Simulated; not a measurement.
Input

```yaml
crystal:
  lattice:
    - [-1.8256949084, 1.8333137879, 1.3992689804]
    - [1.8333137879, -1.8256949084, 1.3992689804]
    - [3.063486844, 3.063486844, -1.3853149885]
  atoms:
    - { symbol: Mn, position: [0.0009474629, 0.9990525371, 0.0], spin: 3.412 }
    - { symbol: Mn, position: [0.7490525371, 0.2509474629, 0.5], spin: -3.412 }
hamiltonian:
  xc: r2scan
  pseudopotentials:
    kind: paw
    paw:
      Mn: "pseudopotentials/Mn.paw"
basis:
  ecutwfc: 500
  fft_grid_basis: typed
kpoints:
  mp_grid: { grid: [15, 15, 9], shift: [0, 0, 0] }
magnetization:
  spin_polarized: true
scf:
  occupations: { method: fermi_dirac, width: 0.05 }
  lower_state_search: "off"
output:
  stress: true
  write_density: true
  write_potential: true
  elf: true
  volumetric_format: npy
```

and its output:

```
Engine: dft, x86_64-unknown-linux-gnu
Pseudopotentials: kind: paw
Pseudopotential: Mn, paw, valence charge 15, recommended cutoff 500 eV (meta_gga) 
Functional definition: r2SCAN
  parameter k0 = 0.174
  parameter k1 = 0.065
  parameter a1 = 4.9479
  exchange = r2scan_x(k0 = k0, k1 = k1, a1 = a1)
  correlation = r2scan_c
Crystal: 2 atoms, lattice volume = 31.408 Å³
Basis set: ecut = 500 eV, 807 PW (Γ), exchange–correlation on 96×96×144 points (64 copies of the dense FFT grid, shifted against one another)
Bands: 23, of which v1, the nominal top of the filled ones, is band 15 counted from 1 (14 counted from 0)
Symmetry: 2 space group operations
Space group: C2 (ITA 5), of the structure as read, at distance tolerance 3.2e-5 Å
Magnetic group: BNS 15.88 (UNI 95), of the structure as read, at distance tolerance 3.2e-5 Å
k-points: 544 of 2025 (time reversal used)
Non-local potential: Mn, projectors of the file, l = 0: 3, l = 1: 2, l = 2: 3, l = 3: 1
PAW form: soft (Blöchl's): semilocal exchange-correlation on the pseudo side does not see the compensation charge
PAW frozen core: Mn, regenerated for the run's functional (the file was generated under x = pbe(κ = 0.804, μ = 0.2195149727645171), c = pbe(β = 0.06672455060314922))
PAW one-centre angular grid: Mn, 590 points (default); XC on 160 Gauss nodes
Initial density: superposition of atomic densities (chi_scale 0.1, normalization cell)
Starting moments: Σ|m| = 6.824 μB on 2 of 2 sites
Starting magnetic order: antiferromagnet; an inversion exchanges its spin sublattices: spin-degenerate at every k-point
Initial wavefunctions: pseudopotential atomic-orbital guess
Functional: x = r2scan, c = r2scan; τ floored in thin density (d = 2e-4 eV/Å³)
iter 1 solved again at ethr=4.20e-4 eV; its pass at ethr=3.10e-3 eV (dr2=1.26e-1 eV) is discarded
SCF iter   1: F=-7807.338432 eV  HF=-7807.135815 eV  |F-HF|=2.03e-1  |Δ(HF+E_count)|=         —  Δρ=3.71e-2 (↑3.71e-2 ↓3.71e-2)  dr2=1.26e-1  dr2_τ=9.80e-3  dr2_m=3.52e-1  M=-0.000 μB ∫|m|=7.255 μB  β_m=0.30  ethr=4.20e-4  ⟨swp⟩=1.3  Hψ=133824  notcnv=0
Mixer restart at iter 1: flushing history
spin=Collinear: Kerker preconditioning applied to the charge; magnetization (m = ρ↑ − ρ↓) channel mixes plain (no charge-response kernel on spin).
spin-set hold released at iteration 1 (the charge has settled, or the pull on large starting moments outlasts its swing): the magnetisation degrees of freedom join the quasi-Newton model from the next iteration; the mixer history was flushed
SCF iter   2: F=-7807.453564 eV  HF=-7807.318512 eV  |F-HF|=1.35e-1  |Δ(HF+E_count)|=   1.83e-1  Δρ=3.28e-2 (↑3.28e-2 ↓3.28e-2)  dr2=3.50e-2  dr2_τ=5.83e-3  dr2_m=2.92e-1  M=-0.000 μB ∫|m|=7.384 μB  β_m=0.30  ethr=4.20e-4  ⟨swp⟩=2.3  Hψ=46327  notcnv=0  defer=4  κ⁻¹=1.0e0(r=1)
SCF iter   3: F=-7807.499871 eV  HF=-7807.426657 eV  |F-HF|=7.32e-2  |Δ(HF+E_count)|=   1.08e-1  Δρ=2.43e-2 (↑2.43e-2 ↓2.43e-2)  dr2=1.76e-2  dr2_τ=3.02e-3  dr2_m=1.60e-1  M=0.000 μB ∫|m|=7.534 μB  β_m=0.30  ethr=1.17e-4  ⟨swp⟩=2.0  Hψ=49141  notcnv=0  defer=906  κ⁻¹=2.4e-1(r=2)
SCF iter   4: F=-7807.540333 eV  HF=-7807.542480 eV  |F-HF|=2.15e-3  |Δ(HF+E_count)|=   1.16e-1  Δρ=3.74e-3 (↑3.74e-3 ↓3.74e-3)  dr2=6.13e-3  dr2_τ=1.00e-4  dr2_m=1.26e-3  M=-0.000 μB ∫|m|=7.850 μB  β_m=0.30  ethr=5.88e-5  ⟨swp⟩=3.0  Hψ=59739  notcnv=0  defer=1304  κ⁻¹=6.7e-3(r=3)
SCF iter   5: F=-7807.543587 eV  HF=-7807.542205 eV  |F-HF|=1.38e-3  |Δ(HF+E_count)|=   2.74e-4  Δρ=2.00e-3 (↑2.00e-3 ↓2.00e-3)  dr2=1.27e-3  dr2_τ=2.21e-5  dr2_m=6.89e-4  M=0.000 μB ∫|m|=7.843 μB  β_m=0.30  ethr=2.04e-5  ⟨swp⟩=2.7  Hψ=54814  notcnv=0  defer=1765  κ⁻¹=4.7e-4(r=4)
SCF iter   6: F=-7807.545054 eV  HF=-7807.544354 eV  |F-HF|=7.00e-4  |Δ(HF+E_count)|=   2.15e-3  Δρ=1.53e-3 (↑1.53e-3 ↓1.53e-3)  dr2=3.29e-4  dr2_τ=1.41e-5  dr2_m=5.58e-4  M=-0.000 μB ∫|m|=7.889 μB  β_m=0.30  ethr=4.22e-6  ⟨swp⟩=2.0  Hψ=48863  notcnv=0  defer=1765  κ⁻¹=2.1e-4(r=5)
SCF iter   7: F=-7807.545263 eV  HF=-7807.545207 eV  |F-HF|=5.60e-5  |Δ(HF+E_count)|=   8.53e-4  Δρ=6.38e-4 (↑6.38e-4 ↓6.38e-4)  dr2=2.03e-4  dr2_τ=3.45e-6  dr2_m=3.15e-5  M=0.000 μB ∫|m|=7.879 μB  β_m=0.30  ethr=1.10e-6  ⟨swp⟩=2.0  Hψ=50944  notcnv=0  defer=1787  κ⁻¹=8.5e-5(r=6)
SCF iter   8: F=-7807.545385 eV  HF=-7807.545357 eV  |F-HF|=2.80e-5  |Δ(HF+E_count)|=   1.50e-4  Δρ=3.13e-4 (↑3.13e-4 ↓3.13e-4)  dr2=2.83e-5  dr2_τ=9.22e-7  dr2_m=1.46e-5  M=-0.000 μB ∫|m|=7.894 μB  β_m=0.30  ethr=6.76e-7  ⟨swp⟩=2.0  Hψ=39018  notcnv=0  defer=1787  κ⁻¹=3.1e-5(r=7)
SCF iter   9: F=-7807.545417 eV  HF=-7807.545393 eV  |F-HF|=2.45e-5  |Δ(HF+E_count)|=   3.60e-5  Δρ=1.57e-4 (↑1.57e-4 ↓1.57e-4)  dr2=5.34e-6  dr2_τ=2.43e-7  dr2_m=4.01e-6  M=0.000 μB ∫|m|=7.892 μB  β_m=0.30  ethr=9.44e-8  ⟨swp⟩=2.0  Hψ=37506  notcnv=0  defer=1787  κ⁻¹=2.4e-6(r=8)
SCF iter  10: F=-7807.545421 eV  HF=-7807.545421 eV  |F-HF|=1.29e-7  |Δ(HF+E_count)|=   2.76e-5  Δρ=7.30e-5 (↑7.30e-5 ↓7.30e-5)  dr2=2.01e-6  dr2_τ=3.19e-8  dr2_m=9.65e-7  M=-0.000 μB ∫|m|=7.893 μB  β_m=0.30  ethr=1.78e-8  ⟨swp⟩=2.0  Hψ=39990  notcnv=0  defer=1787  κ⁻¹=7.2e-7(r=8)
SCF iter  11: F=-7807.545422 eV  HF=-7807.545422 eV  |F-HF|=3.19e-7  |Δ(HF+E_count)|=   1.39e-6  Δρ=2.87e-5 (↑2.87e-5 ↓2.87e-5)  dr2=3.60e-7  dr2_τ=9.35e-9  dr2_m=8.64e-8  M=-0.000 μB ∫|m|=7.891 μB  β_m=0.30  ethr=6.70e-9  ⟨swp⟩=2.0  Hψ=31428  notcnv=0  defer=1789  κ⁻¹=2.0e-7(r=8)
Error: SIGTERM received: cancelled by the caller after 11 completed SCF iterations
```

The calculation hadn't finished when its time ran out.

Time and hardware: the r2SCAN equation of state behind this (2 atoms in its input) was stopped at its time limit after 3.1 min of wall time on 2 threads of Intel Xeon Platinum 8259CL (Skylake/Cascade Lake). Launch command: `dft run input.yaml --threads 2 --pin off --max-ram 6144MiB --backend cpu --events-out ev --progress --plain --runs-dir out`. The host was shared, so the time is rough. The program was a development build.
